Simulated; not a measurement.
# KSc2F7: the cost of one run

Method: DFT PBEsol, scalar-relativistic, plane waves, PAW.

**1. The structure to begin with**

The structure is orthorhombic, space group Cmmm (No. 65). Conventional cell: a = 6.544 Å, b = 10.590 Å, c = 4.048 Å, α = 90.00°, β = 90.00°, γ = 90.00°. K (site symmetry mmm) is surrounded by 10 F at 2.82 to 3.14 Å. Sc (site symmetry m2m) is surrounded by 7 F at 2.03 to 2.12 Å. Around F (site symmetry m2m) lie 2 Sc at 2.03 Å. Around F (site symmetry m) lie 2 Sc at 2.10 to 2.12 Å and 2 K at 2.82 Å. F (site symmetry mmm) is surrounded by 2 Sc at 2.05 Å.

Coordinates:

```
CELL_PARAMETERS angstrom
3.27207 -5.29481 0.00000
3.27207 5.29481 0.00000
0.00000 0.00000 4.04834
ATOMIC_POSITIONS crystal
K 0.00000 0.00000 0.00000
Sc 0.30658 0.69342 0.50000
Sc 0.69342 0.30658 0.50000
F 0.29680 0.70320 0.00000
F 0.70320 0.29680 0.00000
F 0.33323 0.04528 0.50000
F 0.66677 0.95472 0.50000
F 0.04528 0.33323 0.50000
F 0.95472 0.66677 0.50000
F 0.50000 0.50000 0.50000
```

The structure comes from the Materials Project (structure only).

(A quick probe on a coarse mesh, which set the mesh and smearing, is not shown.)

**3. The relaxation**

input.yaml

```yaml
crystal:
  lattice:
    - [3.2720679751, -5.2948105332, 0.0]
    - [3.2720679751, 5.2948105332, 0.0]
    - [0.0, 0.0, 4.04834484]
  atoms:
    - { symbol: K, position: [0.0, 0.0, 0.0] }
    - { symbol: Sc, position: [0.30657857, 0.69342143, 0.5] }
    - { symbol: Sc, position: [0.69342143, 0.30657857, 0.5] }
    - { symbol: F, position: [0.29680315, 0.70319685, 0.0] }
    - { symbol: F, position: [0.70319685, 0.29680315, 0.0] }
    - { symbol: F, position: [0.33323063, 0.04528462, 0.5] }
    - { symbol: F, position: [0.66676937, 0.95471538, 0.5] }
    - { symbol: F, position: [0.04528462, 0.33323063, 0.5] }
    - { symbol: F, position: [0.95471538, 0.66676937, 0.5] }
    - { symbol: F, position: [0.5, 0.5, 0.5] }
basis:
  ecutwfc: 420
kpoints:
  mp_grid: { grid: [4, 4, 6] }
hamiltonian:
  xc: pbesol
scf:
  occupations: { method: gaussian, width: 0.02 }
output:
  forces: true
  stress: true
  eigenvalues: true
  write_density: true
  write_potential: true
  elf: true
  volumetric_format: npy
relax:
  adjacent_minimum: "off"
  f_tol: 0.005
  max_steps: 80
  cell: { stress_tol: 0.05 }
```

Started as:

```bash
$ dft run input.yaml --threads 2 --pin off --max-ram 5120MiB --backend cpu --events-out ev --progress --plain --runs-dir out
```

**Question.** How long does this run take on 2 threads of Arm Neoverse V2, shared host, and how much memory does it need?

About 37 s, with a peak of 0.52 GiB.
